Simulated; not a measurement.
# Understanding LaN (WC-type structure) from first principles

The computed numbers are results of PBE, scalar-relativistic (no spin polarisation) in a plane-wave PAW code at 420 eV, Γ-centred 12×12×10 mesh, 0.05 eV Gaussian smearing. The datasets are the program's generated set soft_2.

The start was a prototype's sites filled with these elements. The Crystallography Open Database lists the compound in space group Fm-3m (rock salt), so this is a trial structure.

The relaxed structure (symmetry read at 0.01 Å). It takes space group P-6m2 (No. 187, hexagonal). The conventional cell has a = 3.567 Å, b = 3.567 Å, c = 3.248 Å, α = 90.00°, β = 90.00°, γ = 120.00°. La (site symmetry -6m2) has 6 N at 2.62 Å as nearest neighbours. N (site symmetry -6m2) is surrounded by 6 La at 2.62 Å. (Neighbours are counted to 15 % beyond the shortest distance.)

Results at this level of theory:

```
Volume                                                : 17.89 Å³/atom
Band gap                                              : zero (metallic)
Density of states at the Fermi level                  : 0.07 states/(eV·atom) (so small a value isn't resolved on this mesh)
Bader charges                                         : La 1.69; N -1.69 e
f electrons (orthogonalised atomic orbitals)          : La 0.31
Formation energy from the elements (0 K, uncorrected) : -1.02 eV/atom
Bulk modulus (Birch–Murnaghan)                        : 110 GPa
Pressure derivative B0′                               : 4.0
```

**Question.** Should it be a metal or an insulator?

**Answer.** Formal charges La³⁺, N³⁻ balance and leave closed shells on every ion, yet the run finds no gap: the anions' valence bands overlap the cations' empty bands by 0.3 eV on the mesh. Semilocal functionals make gaps too small, by up to about 1 eV in such compounds, so the real crystal may have a narrow gap or be a semimetal.

Bader charges against formal ones: La +1.69 (+3), N −1.69 (−3). The cations give up 56 % of the formal charge; Bader charges stay under formal ones because the anions' density reaches into the cations' basins, the more so the higher the formal charge and the softer the anion.

**Question.** How stiff is it, in energy terms?

**Answer.** B0·V0 = 109.6 GPa × 17.89 Å³ = 12.24 eV/atom sets the scale: near the minimum ΔE ≈ ½ B0 V0 x², with x = V/V0 − 1, and a pressure of 1.1 GPa squeezes the volume by about 1 %. At the ends of the curve: x = −5.5 % predicts 18.5 meV/atom and the run gives 20.4; x = +10.0 % predicts 61.1 meV/atom and the run gives 52.1. The curve is steeper than the parabola on the compressed side and flatter on the expanded side: the bulk modulus rises with pressure.

These numbers lack spin–orbit coupling.

Wall time of the runs with 2 atoms in the input, where recorded: PBE fixed-volume relaxation (7 runs), 9.8 to 11 s each; PBE single point, 13 s. They ran on 2 threads of Arm Neoverse V2. Launch command: `dft run input.yaml --threads 2 --pin off --max-ram 2662MiB --backend cpu --events-out ev --progress --plain --runs-dir out`. The times give a sense of scale, and aren't a controlled comparison. The hosts were shared, so the times are rough. The program was a development build.
